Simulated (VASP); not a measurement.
InGaAs2:

```xyz
4
Lattice="0.0000 -2.9643 -2.9643 -2.9643 0.0000 -2.9643 2.9643 2.9643 -5.9287" Properties=species:S:1:pos:R:3 pbc="T T T"
Ga   -1.4822   -1.4822   -4.4465
In    1.4822    1.4822   -4.4465
As    0.0000    0.0000   -5.9287
As    0.0000    0.0000    0.0000
```

The cell comes from a database or a generator and needn't be the stable form of this composition.

* Program: VASP 6.6.1
* Task: relaxation of cell and atoms
* Functional: PBEsol
* Potentials or basis: VASP PAW PBE potentials, release 64 (Ga_d, In_d, As)
* Cutoff: 600 eV
* k mesh: 3 × 3 × 3
* Occupations: gaussian, width 0.02 eV
* Spin: no spin polarisation

At the start: pressure 0.3 GPa; volume 26.05 Å³/atom.

How do energy, volume and symmetry change on relaxing?

Over 13 steps the energy falls by 35.4 meV/atom and the volume is 25.81 Å³/atom (-0.9 %); space group R3m (No. 160, to 0.05 Å).

The path:
| step | energy change (eV) | largest force (eV/Å) | pressure (GPa) | volume (Å³) |
| --- | --- | --- | --- | --- |
| 1 | 0.0000 | 1.1526 | 0.28 | 104.19 |
| 2 | -0.0995 | 0.6651 | -0.46 | 104.86 |
| 3 | -0.1173 | 0.4232 | -0.80 | 105.29 |
| 4 | -0.1361 | 0.1940 | 0.02 | 103.26 |
| 5 | -0.1361 | 0.2033 | -0.03 | 103.33 |
| 6 | -0.1399 | 0.0728 | 0.13 | 103.07 |
| 7 | -0.1408 | 0.0254 | 0.21 | 102.87 |
| 8 | -0.1411 | 0.0543 | -0.13 | 103.47 |
| 9 | -0.1413 | 0.0401 | -0.04 | 103.25 |
| 10 | -0.1414 | 0.0180 | 0.03 | 103.20 |
| 11 | -0.1414 | 0.0090 | 0.03 | 103.18 |
| 12 | -0.1414 | 0.0082 | -0.03 | 103.26 |
| 13 | -0.1414 | 0.0038 | 0.01 | 103.22 |

Final structure:
```xyz
4
Lattice="0.0000 -2.9953 -2.9953 -2.9953 0.0000 -2.9953 2.8366 2.8366 -5.8319" Properties=species:S:1:pos:R:3 pbc="T T T"
Ga   -1.5361   -1.5361   -4.4546
In    1.3932    1.3932   -4.3885
As   -0.1282   -0.1282   -5.8625
As   -2.9227   -2.9227   -6.0632
```

Caveat: the k mesh is coarse (spacing up to 0.59 Å⁻¹), so the values aren't converged; the PAW data sets were made with another functional, which shifts forces and pressure a little.

The PBEsol cell relaxation behind this (4 atoms in its input) took 2.8 min (wall time) on one MPI rank of Intel Xeon Platinum 8259CL (Skylake/Cascade Lake). The command was `mpirun -np 1 vasp_std > vasp.out`. The host was shared, so the time is rough.
